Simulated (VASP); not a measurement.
The system is GaF3.

```xyz
8
Lattice="4.5151 0.0000 0.0000 0.0000 4.5151 0.0000 0.0000 0.0000 4.5151" Properties=species:S:1:pos:R:3 pbc="T T T"
F     1.1288    0.0000    2.2575
F     2.2575    3.3863    0.0000
F     3.3863    0.0000    2.2575
F     2.2575    1.1288    0.0000
F     0.0000    2.2575    3.3863
F     0.0000    2.2575    1.1288
Ga    0.0000    0.0000    0.0000
Ga    2.2575    2.2575    2.2575
```

The cell was built by a generator and needn't be a form met in nature.

* Program: VASP 6.6.1
* Task: relaxation of cell and atoms
* Functional: PBE
* Potentials or basis: VASP PAW PBE potentials, release 64 (F, Ga_d)
* Cutoff: 600 eV
* k mesh: 8 × 8 × 8
* Occupations: fermi-dirac, width 0.1 eV
* Spin: no spin polarisation

At the start: pressure -16.5 GPa; volume 11.51 Å³/atom.

Problem. Where does the relaxation end?

Solution. Over 5 steps the energy falls by 139.3 meV/atom and the volume is 9.34 Å³/atom (-18.8 %); space group Pm-3n (No. 223, to 0.05 Å).

Step by step:
| step | energy change (eV) | largest force (eV/Å) | pressure (GPa) | volume (Å³) |
| --- | --- | --- | --- | --- |
| 1 | 0.0000 | 0.0000 | -16.49 | 92.05 |
| 2 | -1.0818 | 0.0000 | -4.09 | 77.16 |
| 3 | -1.1140 | 0.0000 | -0.21 | 74.81 |
| 4 | -1.1138 | 0.0000 | 0.38 | 74.49 |
| 5 | -1.1140 | 0.0000 | -0.08 | 74.74 |

Final structure:
```xyz
8
Lattice="4.2123 0.0000 0.0000 0.0000 4.2123 0.0000 0.0000 0.0000 4.2123" Properties=species:S:1:pos:R:3 pbc="T T T"
F     1.0531    4.2123    2.1061
F     2.1061    3.1592    0.0000
F     3.1592    0.0000    2.1061
F     2.1061    1.0531    0.0000
F     0.0000    2.1061    3.1592
F     0.0000    2.1061    1.0531
Ga    0.0000    0.0000    0.0000
Ga    2.1061    2.1061    2.1061
```

Caveat: the volume moved by over 15 % at a fixed basis, so the end points are rough.

The PBE cell relaxation behind this (8 atoms in its input) needed 9.5 min of wall time on one MPI rank of Intel Xeon Platinum 8488C (Sapphire Rapids). Command: `mpirun -np 1 vasp_std > vasp.out`. The host was shared with other jobs, which can slow a run.
